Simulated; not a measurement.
Input

```yaml
crystal:
  lattice:
    - [-2.1910720922, 2.1910720922, 1.1963253623]
    - [2.1910720922, -2.1910720922, 1.1963253623]
    - [2.1910720922, 2.1910720922, -1.1963253623]
  atoms:
    - { symbol: Ni, position: [0.0, 0.0, 0.0], spin: 0.8 }
    - { symbol: Ni, position: [0.75, 0.25, 0.5], spin: -0.8 }
hamiltonian:
  xc: pbe
  pseudopotentials:
    kind: paw
    paw:
      Ni: "pseudopotentials/Ni.paw"
basis:
  ecutwfc: 420
  fft_grid_basis: typed
kpoints:
  mp_grid: { grid: [15, 15, 10], shift: [0, 0, 0] }
magnetization:
  spin_polarized: true
scf:
  occupations: { method: fermi_dirac, width: 0.05 }
relax:
  max_steps: 60
  f_tol: 0.01
  cell: {}
output:
  write_density: true
  write_potential: true
  elf: true
  volumetric_format: npy
```

Terminal output

```
Warning: crystal.symmetry: narrowed to the stabiliser of the k-point mesh — unitary ops 8 → 2; excluded 6 operations that carry a point of the 15×15×10 mesh (shift [0, 0, 0]) off the mesh (the run samples exactly the mesh kpoints.mp_grid names, as under crystal.symmetry.detect: false, and its converged state has the mesh's symmetry, not the crystal's; ε∞, the Born charges and the force constants of a linear response (`dielectric:` by the response, `phonons.method: dfpt`) are averaged over those of the crystal's operations that the state keeps within a tolerance, where `mesh_tensors`, `unaveraged_element` or `gamma_mean_max_change_ev_ang2` stands beside them; a row that `dielectric.field_direction` solves alone is averaged likewise, with nothing beside; a Γ-centred mesh of equal divisions is mapped onto itself by every operation and keeps the whole group, as does a half-shifted one under kpoints.further_shifts: images)
Engine: dft, x86_64-unknown-linux-gnu
Pseudopotentials: kind: paw
Pseudopotential: Ni, paw, valence charge 18, recommended cutoff 420 eV (normal) 
Functional definition: PBE
  parameter kappa = 0.804
  parameter beta = 0.06672455060314922
  exchange = pbe_x(kappa = kappa, mu = beta*pi^2/3)
  correlation = pbe_c(beta = beta)
Crystal: 2 atoms, lattice volume = 22.973 Å³
Basis set: ecut = 420 eV, 451 PW (Γ), exchange–correlation on 48×48×48 points (8 copies of the dense FFT grid, shifted against one another)
Bands: 23, of which v1, the nominal top of the filled ones, is band 18 counted from 1 (17 counted from 0)
Symmetry: 2 space group operations
k-points: 608 of 2250 (time reversal used)
Non-local potential: Ni, projectors of the file, l = 0: 3, l = 1: 2, l = 2: 3, l = 3: 1
PAW form: soft (Blöchl's): semilocal exchange-correlation on the pseudo side does not see the compensation charge
PAW one-centre angular grid: Ni, 590 points (default); XC on 64 Gauss nodes
Initial density: superposition of atomic densities (chi_scale 0.1, normalization cell)
Starting moments: Σ|m| = 1.6 μB on 2 of 2 sites
Initial wavefunctions: pseudopotential atomic-orbital guess
Functional: x = pbe(κ = 0.804, μ = 0.2195149727645171), c = pbe(β = 0.06672455060314922)
iter 1 solved again at ethr=1.43e-3 eV; its pass at ethr=3.10e-3 eV (dr2=5.15e-1 eV) is discarded
SCF iter   1: F=—  HF=-11676.077303 eV  |F-HF|=—  |Δ(HF+E_count)|=         —  Δρ=3.96e-2 (↑3.96e-2 ↓3.96e-2)  dr2=5.15e-1  dr2_m=1.04e-1  M=0.000 μB ∫|m|=1.210 μB  β_m=0.30  ethr=1.43e-3  ⟨swp⟩=1.0  Hψ=142823  notcnv=0
Mixer restart at iter 1: flushing history
SCF iter   2: F=—  HF=-11676.355101 eV  |F-HF|=—  |Δ(HF+E_count)|=   2.78e-1  Δρ=2.81e-2 (↑2.81e-2 ↓2.81e-2)  dr2=5.53e-2  dr2_m=1.18e-1  M=0.000 μB ∫|m|=1.089 μB  β_m=0.33  ethr=1.43e-3  ⟨swp⟩=2.1  Hψ=43876  notcnv=0
SCF iter   3: F=—  HF=-11677.390970 eV  |F-HF|=—  |Δ(HF+E_count)|=         —  Δρ=7.72e-2 (↑7.72e-2 ↓7.72e-2)  dr2=4.60e-2  dr2_m=1.23e0  M=0.000 μB ∫|m|=0.285 μB  β_m=0.33  ethr=1.54e-4  ⟨swp⟩=2.3  Hψ=52576  notcnv=0
Mixer restart at iter 3: flushing history
SCF iter   4: F=—  HF=-11677.851304 eV  |F-HF|=—  |Δ(HF+E_count)|=   4.60e-1  Δρ=5.77e-2 (↑5.77e-2 ↓5.77e-2)  dr2=3.37e-2  dr2_m=6.85e-1  M=0.000 μB ∫|m|=0.207 μB  β_m=0.66  ethr=1.28e-4  ⟨swp⟩=2.1  Hψ=46160  notcnv=0  defer=8
SCF iter   5: F=—  HF=-11678.478823 eV  |F-HF|=—  |Δ(HF+E_count)|=   6.28e-1  Δρ=2.07e-3 (↑2.05e-3 ↓2.07e-3)  dr2=7.54e-4  dr2_m=4.38e-4  M=0.000 μB ∫|m|=0.005 μB  β_m=0.75  ethr=9.37e-5  ⟨swp⟩=3.1  Hψ=62502  notcnv=0  defer=150
...
SCF iter  14: F=—  HF=-11678.784139 eV  |F-HF|=—  |Δ(HF+E_count)|=   1.57e-2  Δρ=1.40e-2 (↑1.15e-2 ↓1.40e-2)  dr2=1.22e-3  dr2_m=3.35e-2  M=-1.222 μB ∫|m|=1.359 μB  β_m=0.77  ethr=8.53e-10  ⟨swp⟩=7.6  Hψ=190880  notcnv=0  defer=262
SCF iter  15: F=—  HF=-11678.781754 eV  |F-HF|=—  |Δ(HF+E_count)|=   2.39e-3  Δρ=3.42e-3 (↑2.28e-3 ↓3.42e-3)  dr2=3.88e-4  dr2_m=1.61e-3  M=-1.198 μB ∫|m|=1.322 μB  β_m=0.59  ethr=8.53e-10  ⟨swp⟩=5.5  Hψ=136379  notcnv=0  defer=252
SCF iter  16: F=—  HF=-11678.781617 eV  |F-HF|=—  |Δ(HF+E_count)|=   1.37e-4  Δρ=2.88e-3 (↑2.88e-3 ↓2.50e-3)  dr2=2.59e-5  dr2_m=1.50e-3  M=-1.199 μB ∫|m|=1.324 μB  β_m=0.55  ethr=8.53e-10  ⟨swp⟩=5.2  Hψ=109597  notcnv=0  defer=252
SCF iter  17: F=—  HF=-11678.781553 eV  |F-HF|=—  |Δ(HF+E_count)|=   6.47e-5  Δρ=1.47e-4 (↑7.53e-5 ↓1.47e-4)  dr2=5.29e-6  dr2_m=8.84e-7  M=-1.204 μB ∫|m|=1.333 μB  β_m=0.78  ethr=8.53e-10  ⟨swp⟩=4.8  Hψ=94488  notcnv=0  defer=251
SCF iter  18: F=—  HF=-11678.781561 eV  |F-HF|=—  |Δ(HF+E_count)|=   8.41e-6  Δρ=7.36e-5 (↑7.28e-5 ↓7.36e-5)  dr2=2.77e-6  dr2_m=3.92e-8  M=-1.205 μB ∫|m|=1.334 μB  β_m=0.89  ethr=8.53e-10  ⟨swp⟩=3.0  Hψ=59873  notcnv=0  defer=251
SCF iter  19: F=—  HF=-11678.781564 eV  |F-HF|=—  |Δ(HF+E_count)|=   3.06e-6  Δρ=3.44e-5 (↑3.04e-5 ↓3.44e-5)  dr2=5.80e-7  dr2_m=1.09e-8  M=-1.205 μB ∫|m|=1.334 μB  β_m=0.83  ethr=8.53e-10  ⟨swp⟩=3.0  Hψ=62299  notcnv=0  defer=251
Step cancelled. What follows is not a result of the run: it is the report of the last solve that finished, which converged after 15 SCF iterations.
Magnetization: -0.0000 μB (18.0000 up, 18.0000 down)
Absolute magnetization: 0.0000 μB (∫|ρ↑−ρ↓|, with the PAW one-centre terms)
Spin contamination: 0.0000 ħ² per cell (⟨S²⟩ above its minimum at these occupations)
Per-site moments (μB) at R_I (Å): [(-1.0195002580281696e-7, 0.958594501967681), (-1.24194701562252e-7, 0.958594501967681)]
Free energy (F): -11678.633029 eV
Harris-Foulkes:  -11678.633029 eV  (|F-HF|=9.09e-12)
Internal energy: -11678.598193 eV  (E = F + TS)
E sigma→0 (E₀):  -11678.615611 eV
Entropy (-TS):   -0.034837 eV (-17.418 meV/atom)
Fermi energy:    16.335245 eV
--- Per-component energies (eV) ---
  E_band       = -622.904379
  E_kinetic    = 564.679288
  E_local      = -7226.826411  (includes V_loc(G=0)·N_el)
  E_nonlocal   = 1276.685388
  E_hartree    = 3019.331428
  E_xc         = -168.324195
  E_vxc        = -216.962344  (∫ρ·V_xc dr)
  E_paw        = -3264.022104  (= ΣΔE_a)
  E_vpaw       = -1059.143040  (= ΣTr[D̂ρ^β])
  E_aug_tail   = 0.000275  (compensation charges beyond the density's cutoff)
  E_ewald      = -5880.121861
  E_smearing   = -0.034837  (= −TS)
  E_closure    = -0.000000  (closes the sum)
  Σ components = -11678.633029   (vs F -11678.633029, Δ=0.00e0)
--- Forces (eV/Å), atoms counted from 1 ---
  atom   1  Ni    -0.00378708     0.00378708    -0.00000000
  atom   2  Ni     0.00378708    -0.00378708     0.00000000
  max |Σ_I F_I| component: 1.39e-9 eV/Å
--- Stress (GPa, compression-positive) ---
       -4.381664      -7.221966       0.370479
       -7.221966      -4.381664       0.370479
        0.370479       0.370479      -0.632836
  P = ⅓ Tr σ = -3.1321 GPa (-31.321 kbar)
--- Band table (eV; the first three rows and the last of 1216) ---
  k-point 0 ↑: bands = ["-86.6038", "-86.5467", "-47.1662", "-46.9634", "-46.9042", "-46.9010", "-46.9008", "-46.8166", "7.9094", "12.3947", "13.5613", "13.6086", "13.9383", "15.6202", "15.6488", "15.6612", "15.7026", "16.1306", "16.8000", "19.3357", "25.7300", "26.8054", "33.1120"]
  k-point 1 ↑: bands = ["-86.6023", "-86.5479", "-47.1602", "-46.9616", "-46.9189", "-46.9007", "-46.8927", "-46.8220", "8.1157", "12.4929", "13.5480", "13.5698", "13.8919", "15.6173", "15.6689", "15.7005", "15.7344", "16.1286", "16.4176", "19.9590", "25.2372", "25.8156", "34.9388"]
  k-point 2 ↑: bands = ["-86.5979", "-86.5517", "-47.1429", "-46.9561", "-46.9420", "-46.8995", "-46.8883", "-46.8373", "8.7214", "12.7545", "13.4062", "13.5836", "13.7795", "15.4142", "15.7224", "15.7965", "15.8009", "15.9766", "16.1299", "21.2996", "22.5570", "26.0318", "34.1206"]
  k-point 607 ↓: bands = ["-86.5740", "-86.5740", "-47.1084", "-47.1084", "-46.9046", "-46.9046", "-46.8316", "-46.8316", "12.2491", "12.2491", "13.6953", "13.6953", "15.4783", "15.4783", "15.7068", "15.7068", "15.9248", "15.9248", "15.9835", "15.9835", "21.0709", "21.0709", "36.1143"]
End of that report.
Error: SIGTERM received: cancelled by the caller after 19 completed SCF iterations
```

The run was cut off at its time limit.

Time and hardware: a run of the PBE relaxation behind this (2 atoms in its input) was stopped at its time limit after 30 min of wall time on one thread of Intel Xeon Platinum 8259CL (Skylake/Cascade Lake). The command was `dft run input.yaml --threads 1 --pin off --max-ram 3584MiB --backend cpu --events-out ev --progress --plain --runs-dir out`. The host was shared with other jobs. The program was a development build.
